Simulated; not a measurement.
The calculation used DFT PBE, scalar-relativistic, plane waves, PAW. Settings: cutoff 420 eV, Γ-centred meshes spaced at most about 0.3 Å⁻¹, and about 0.25 Å⁻¹ or finer for metals (2π included), Gaussian smearing. No spin polarisation.

All energies are static (0 K, no zero-point motion).

Compare these two cells of MgCd3Se4, each relaxed at this level.

A.

```
CELL_PARAMETERS angstrom
4.02347 -5.68518 0.00000
4.02347 5.68518 0.00000
0.00000 0.00000 4.02250
ATOMIC_POSITIONS crystal
Mg 0.00000 0.00000 0.50000
Cd 0.00000 0.50000 0.00000
Cd 0.50000 0.00000 0.00000
Cd 0.50000 0.50000 0.50000
Se 0.75725 0.75725 0.00000
Se 0.24275 0.24275 0.00000
Se 0.75284 0.24716 0.50000
Se 0.24716 0.75284 0.50000
```

B.

```
CELL_PARAMETERS angstrom
5.69250 0.00000 0.00000
0.00000 5.69250 0.00000
0.00000 0.00000 5.69250
ATOMIC_POSITIONS crystal
Mg 0.00000 0.00000 0.00000
Cd 0.50000 0.00000 0.50000
Cd 0.50000 0.50000 0.00000
Cd 0.00000 0.50000 0.50000
Se 0.00000 0.50000 0.00000
Se 0.50000 0.50000 0.50000
Se 0.00000 0.00000 0.50000
Se 0.50000 0.00000 0.00000
```

Problem. Which arrangement of the elements on these sites is preferred, and by what margin?

Solution. They are level within the accuracy (under 1 meV/atom apart). The two share one framework of sites and differ in which element sits where. A has Mg and Cd ordered on rock salt sites, space group Cmmm (No. 65), 23.0 Å³/atom and no gap on its mesh; B has Mg and Cd ordered on rock salt sites, space group Pm-3m (No. 221), 23.1 Å³/atom and no gap. Counting Se atoms around Cd and Mg (those within 1.25 times the shortest such distance or 1.15 times the sum of covalent radii, 1.27 where that leaves under three), A and B both have Mg 6, Cd 6. Both come from invented guesses. The lowest form computed isn't among them: it has Mg and Cd ordered on zinc blende sites, space group P-4m2 (No. 115), 29.0 Å³/atom and lies 125 meV/atom below the best shown.

For metals, differences of a few meV/atom aren't resolved. The zero gap of Cmmm, Pm-3m may come from the functional, which often closes small gaps. Cells relaxed within their symmetry can be saddle points.
